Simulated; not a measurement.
# Trial structures of BeCd2Te3: starts and ends

All numbers below come from DFT PBE, scalar-relativistic, plane waves, PAW. Settings: cutoff 420 eV, Γ-centred meshes spaced at most about 0.3 Å⁻¹, and about 0.25 Å⁻¹ or finer for metals (2π included), Gaussian smearing. No spin polarisation in the final relaxations.

Each guess was relaxed in cell and atoms at zero pressure, within the symmetry of its start. Temperature and zero-point effects are left out. Coordination counts Te atoms around Be and Cd (those within 1.25 times the shortest such distance or 1.15 times the sum of covalent radii, 1.27 where that leaves under three; a plus sign parts nearer from farther groups; the shortest distance is added where it exceeds 1.18 times the sum of covalent radii).

```tsv
guess	made from	start group	V start (Å³/atom)	end group	V end (Å³/atom)	coordination at the end	gap on mesh (eV)	E over the lowest end (meV/atom)
1	Al3Ni2Pt type	P4/mmm	24.9	P4/mmm	24.6	Be 8 from 2.9 Å, Cd 8	0	422
2	Sn2GeTe3 type	P-3m1	27.6	P-3m1	25.4	Be 6 from 2.8 Å, Cd 6	0	0
3	CeZn3Cu2 type	P6/mmm	25.7	P6/mmm	33.2	Be 12 from 4.2 Å, Cd 6	0	722
4	random cell	P4/mmm	29.0	P4/mmm	43.4	Be 4, Cd 1+4	0	480
5	random cell	P6/mmm	28.7	P6/mmm	44.2	Be 12 from 5.3 Å, Cd 3	0	692
6	random cell	P6/mmm	28.9	?	?	?	?	?
```

Guess 6 as it starts:

```cif
data_structure
_symmetry_space_group_name_H-M 'P6/mmm'
_symmetry_Int_Tables_number 191
_cell_length_a 4.8798
_cell_length_b 4.8798
_cell_length_c 8.4126
_cell_angle_alpha 90.000
_cell_angle_beta 90.000
_cell_angle_gamma 120.000
_cell_volume 173.48
loop_
_atom_site_label
_atom_site_type_symbol
_atom_site_symmetry_multiplicity
_atom_site_Wyckoff_symbol
_atom_site_fract_x
_atom_site_fract_y
_atom_site_fract_z
_atom_site_occupancy
Be1 Be 1 a 0.00000 0.00000 0.00000 1
Cd1 Cd 2 e 0.00000 0.00000 0.76891 1
Te1 Te 2 c 0.33333 0.66667 0.00000 1
Te2 Te 1 b 0.00000 0.00000 0.50000 1
```

**Question.** Predict the end of this guess and its energy over the lowest end.

**Answer.** It ends in space group P6/mmm (No. 191), with a = 5.257 Å, c = 10.112 Å, 40.3 Å³/atom and no gap. It lies 0.58 eV/atom over the lowest end, above guess 4 and below guess 5. Counting Te atoms around Be and Cd, this end has Be 6 from 3.0 Å, Cd 1 and the lowest (guess 2) has Be 6 from 2.8 Å, Cd 6. This end holds Te–Te nets (shortest 3.04 Å); in the lowest (guess 2) the shortest Te–Te distance is 3.70 Å.

```cif
data_structure
_symmetry_space_group_name_H-M 'P6/mmm'
_symmetry_Int_Tables_number 191
_cell_length_a 5.2574
_cell_length_b 5.2574
_cell_length_c 10.1115
_cell_angle_alpha 90.000
_cell_angle_beta 90.000
_cell_angle_gamma 120.000
_cell_volume 242.04
loop_
_atom_site_label
_atom_site_type_symbol
_atom_site_symmetry_multiplicity
_atom_site_Wyckoff_symbol
_atom_site_fract_x
_atom_site_fract_y
_atom_site_fract_z
_atom_site_occupancy
Be1 Be 1 a 0.00000 0.00000 0.00000 1
Cd1 Cd 2 e 0.00000 0.00000 0.76656 1
Te1 Te 2 c 0.33333 0.66667 0.00000 1
Te2 Te 1 b 0.00000 0.00000 0.50000 1
```

Energies over the elements count from the elements' standard structures at the same level, with no fitted energy shifts.

**Question.** Is the lowest end bound against the elements?

**Answer.** Yes: its formation energy is −0.10 eV/atom. It lies below the elements, which doesn't yet make it stable against other compounds or structures.

Spin–orbit coupling, which can matter for Te, is left out. Be atoms have no neighbour within bonding distance in P6/mmm at 44.2 Å³/atom, P6/mmm at 33.2 Å³/atom, so such a cell has in effect fallen apart. The reference form of Te is held partly by dispersion forces, which this level lacks. Cells relaxed within their symmetry can be saddle points. A lower structure may well exist outside this small set. Some types were kept out of the candidates beforehand, so the set may lack a known form.

Run times: 6 of the runs behind this (PBE cell relaxation; inputs of 6 atoms) took 2.1 to 14 min of wall time each (median 7.2 min), on one thread of Intel Xeon at 2.5 GHz (Skylake/Cascade Lake). Launch command: `dft run input.yaml --threads 1 --pin off --max-ram 2560MiB --backend cpu --events-out ev --progress --plain --runs-dir out`. The hosts were shared, and the program was a development build.
